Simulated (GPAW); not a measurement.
# CoS in GPAW: the effect of strain

Crystal: CoS.

```xyz
2
Lattice="3.4555 -0.0691 0.0000 -1.7876 3.0271 0.0000 0.0000 0.0000 3.3724" Properties=species:S:1:pos:R:3 pbc="T T T"
Co    0.0000    0.0000    0.0000
S     1.7078    0.9630    1.6862
```

The cell comes from a database or a generator and needn't be the stable form of this composition.

The cell isn't the ideal one: strain = -0.04.

Alike in all runs:

| Item | Value |
| --- | --- |
| Program | GPAW 26.7.0 |
| Task | single point |
| Functional | PBE |
| Potentials or basis | GPAW PAW data sets (gpaw-data 1.2.1) |
| Cutoff | 600 eV |
| Basis | pw |
| k mesh | 7 × 7 × 6 |
| Occupations | fermi-dirac, width 0.05 eV |
| Spin | collinear spin, ferromagnetic start |
| Starting moments | [2.0, 0.0] μB |
| Maxiter | 150 |

```csv
strain,moment (μB),largest force (eV/Å)
-0.04,2.32,0.16
-0.02,?,?
0.04,2.32,0.16
```

Problem. What does the run with strain -0.02 give?

Solution. Moment 2.33 μB; largest force 0.11 eV/Å.

Caveats: the density grid can change from cell to cell, which puts small steps into energies and stress; a cell with one magnetic atom can't hold antiferromagnetic order, which such compounds often take.

Run times: 3 timed runs behind this (PBE single point; inputs of 2 atoms) needed 2 to 2.3 min of wall time each, on one thread of AMD EPYC 7R43 (Zen 3) or Arm Neoverse V1. The hosts were shared with other jobs.
